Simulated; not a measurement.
# Two states of Mn2Sb2Se4I

```yaml
crystal:
  lattice:
    - [-0.05610, 4.13129, 0.03847]
    - [6.54799, -2.15822, -0.19453]
    - [0.48519, -0.09941, -10.29205]
  atoms:
    - { symbol: I, position: [0.63250, 0.23229, 0.12615] }
    - { symbol: Sb, position: [0.38393, 0.59415, 0.33696] }
    - { symbol: Sb, position: [0.69171, 0.41896, 0.69227] }
    - { symbol: Se, position: [0.12198, 0.12300, 0.75704] }
    - { symbol: Se, position: [0.91144, 0.87338, 0.26562] }
    - { symbol: Se, position: [0.42319, 0.73031, 0.53207] }
    - { symbol: Se, position: [0.63829, 0.24819, 0.44466] }
    - { symbol: Mn, position: [0.98422, 0.06505, 0.47621] }
    - { symbol: Mn, position: [0.99210, 0.97499, 0.97734] }
```

Method: r2SCAN; PAW, plane waves to 500 eV, 5×3×2 (shifted by 0.5, 0.5, 0.5 steps) mesh, gaussian occupations (width 0.1107 eV), atoms fixed. The cell carries a charge of -1 e on a uniform background.

State A: Mn8 up, Mn9 up (collinear spin). State B: Mn8 down, Mn9 up (collinear spin).

Task: Which state is lower, and how do they differ?

Result: State B is lower by 1.0 meV an atom at zero smearing. So small a gap isn't resolved on this mesh where a state is a metal.

```
state  free energy (meV/atom)  largest moment in a small sphere (μB)  net moment (μB/cell)  gap on mesh (eV)  pressure (GPa)  largest force (eV/Å)
    A                     1.1                                   4.30                  9.15             metal             n/a                  5.19
    B                     0.0                                   4.34                  1.02             metal             n/a                  5.18
```

Origin: a cell with a point defect, so it need not be a known compound. Caveats: the k mesh is coarse if the cell is a metal; atoms or cell far from equilibrium; charged cell with a uniform background.

Of two timed runs behind this (inputs of 9 atoms), the shorter needed 3.8 min of wall time and the longer 4.7 min, on 2 threads of Arm Neoverse V1. Launch command: `dft run input.yaml --threads 2 --pin off --max-ram 5120MiB --backend cpu --events-out ev --progress --plain --runs-dir out`. The hosts were shared, and the program was a development build.
